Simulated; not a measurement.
## YS (CsCl-type structure)

Level of theory: DFT, PBE, scalar-relativistic, no spin polarisation; plane waves to 420 eV with PAW datasets, 10×10×10 k-mesh, Gaussian smearing of 0.05 eV; PAW files: the program's generated set soft_2.

```cif
data_structure
_symmetry_space_group_name_H-M 'P 1'
_symmetry_Int_Tables_number 1
_cell_length_a 3.4089
_cell_length_b 3.4089
_cell_length_c 3.4089
_cell_angle_alpha 90.000
_cell_angle_beta 90.000
_cell_angle_gamma 90.000
_cell_volume 39.61
loop_
_atom_site_label
_atom_site_type_symbol
_atom_site_fract_x
_atom_site_fract_y
_atom_site_fract_z
_atom_site_occupancy
Y1 Y 0.00000 0.00000 0.00000 1
S1 S 0.50000 0.50000 0.50000 1
```

This is a trial structure; measured cells of the compound in the Crystallography Open Database are in space group Fm-3m (rock salt).

The cell above was scaled in volume, its shape and atoms being fixed by the lattice's symmetry. Energies are counted from the cell above.

Cell and atoms are those of this level's equilibrium.

| V (Å³/atom) | ΔE (meV/atom) | P from the stress (GPa) |
| --- | --- | --- |
| 18.717 | 17.95 | 5.65 |
| 19.014 | 9.11 | 3.91 |
| 19.410 | 2.09 | 1.81 |
| 19.806 | 0.00 | -0.09 |
| 20.203 | 2.37 | -1.80 |
| 20.599 | 8.75 | -3.34 |
| 21.193 | 25.02 | -5.37 |
| 21.787 | 48.26 | -7.10 |

Question: Do the energies and the pressures agree? Compare −ΔE/ΔV between neighbouring points (1 meV/Å³ = 0.1602 GPa) with the mean of their pressures.

Answer: 
```json
{"interval (Å³/atom)": "18.72 to 19.01", "−ΔE/ΔV (GPa)": "4.8", "mean P (GPa)": "4.8"}
{"interval (Å³/atom)": "19.01 to 19.41", "−ΔE/ΔV (GPa)": "2.8", "mean P (GPa)": "2.9"}
{"interval (Å³/atom)": "19.41 to 19.81", "−ΔE/ΔV (GPa)": "0.8", "mean P (GPa)": "0.9"}
{"interval (Å³/atom)": "19.81 to 20.20", "−ΔE/ΔV (GPa)": "-1.0", "mean P (GPa)": "-0.9"}
{"interval (Å³/atom)": "20.20 to 20.60", "−ΔE/ΔV (GPa)": "-2.6", "mean P (GPa)": "-2.6"}
{"interval (Å³/atom)": "20.60 to 21.19", "−ΔE/ΔV (GPa)": "-4.4", "mean P (GPa)": "-4.4"}
{"interval (Å³/atom)": "21.19 to 21.79", "−ΔE/ΔV (GPa)": "-6.3", "mean P (GPa)": "-6.2"}
```
They differ by 0.03 GPa at most.

Question: What do the two routes give for V0, B0 and B0′?

Answer: A third-order Birch–Murnaghan fit of the energies: V0 = 19.79 Å³/atom, B0 = 90 GPa, B0′ = 4.2. A polynomial of P in ln V, with B = −dP/d ln V at P = 0: V0 = 19.79 Å³/atom, B0 = 90 GPa, B0′ = 4.2.

B0·V0 = 90.4 GPa × 19.79 Å³ = 11.16 eV/atom sets the scale: near the minimum ΔE ≈ ½ B0 V0 x², with x = V/V0 − 1, and a pressure of 0.9 GPa squeezes the volume by about 1 %. At the ends of the curve: x = −5.4 % predicts 16.3 meV/atom and the run gives 17.9; x = +10.1 % predicts 57.0 meV/atom and the run gives 48.3. The curve is steeper than the parabola on the compressed side and flatter on the expanded side: the bulk modulus rises with pressure.

The cell is a metal with an odd number of electrons, and spin polarisation wasn't tried.

Timing: 8 of the runs behind this (PBE single point; inputs of 2 atoms) needed 0.69 to 5.5 s of wall time each (median 0.78 s), on 2 threads of Arm Neoverse V2. Launch command: `dft run input.yaml --threads 2 --pin off --max-ram 2662MiB --backend cpu --events-out ev --progress --plain --runs-dir out`. The hosts were shared with other jobs. The program was a development build.
